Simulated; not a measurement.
## WC-type LuBi

The computed numbers are results of r²SCAN, scalar-relativistic (no spin polarisation) in a plane-wave PAW code at 500 eV, Γ-centred 10×10×10 mesh, 0.05 eV Gaussian smearing; PAW files: the program's generated set soft_2.

```yaml
crystal:
  lattice:
    - [4.27008, 0.00000, 0.00000]
    - [-2.13504, 3.69800, 0.00000]
    - [0.00000, 0.00000, 3.90806]
  atoms:
    - { symbol: Lu, position: [0.00000, 0.00000, 0.00000] }
    - { symbol: Bi, position: [0.66667, 0.33333, 0.50000] }
```

This is a trial structure: such lanthanide and actinide compounds mostly take the rock-salt structure.

The cell above was scaled in volume, and shape and atoms were relaxed at each volume within its symmetry. Energies are counted from the cell above.

Cell and atoms are those of this level's equilibrium.

| V (Å³/atom) | ΔE (meV/atom) | P (GPa) |
| --- | --- | --- |
| 29.62 | 9.1 | 2.5 |
| 30.24 | ? | ? |
| 30.86 | 0.0 | 0.0 |
| 31.47 | 2.2 | -1.1 |
| 32.09 | 8.2 | -2.0 |
| 33.02 | 23.8 | -3.3 |

(1) Fill in the withheld row.

(2) What do the points give for the equilibrium volume, the bulk modulus and its pressure derivative (third-order Birch–Murnaghan)?

Answers:

(1) ΔE (meV/atom): 2.2, P (GPa): 1.2.

(2) V0 = 30.85 Å³/atom, B0 = 56 GPa, B0′ = 4.2.

B0·V0 = 56.1 GPa × 30.85 Å³ = 10.80 eV/atom sets the scale: near the minimum ΔE ≈ ½ B0 V0 x², with x = V/V0 − 1, and a pressure of 0.6 GPa squeezes the volume by about 1 %. At the ends of the curve: x = −4.0 % predicts 8.5 meV/atom and the run gives 9.1; x = +7.0 % predicts 26.7 meV/atom and the run gives 23.8. Compression costs more and expansion less than the parabola says, since the crystal stiffens as it shrinks; B0′ measures that.

No spin–orbit coupling, a notable omission for heavy elements. The run is a metal.

Wall times with 2 atoms in the input, where recorded: r2SCAN fixed-volume relaxation (5 runs), 47 to 64 s each; r2SCAN single point, 91 s. They ran on 2 threads of Arm Neoverse V2. Launch command: `dft run input.yaml --threads 2 --pin off --max-ram 2662MiB --backend cpu --events-out ev --progress --plain --runs-dir out`. The times give a sense of scale, and aren't a controlled comparison. The hosts were shared with other jobs. The program was a development build.
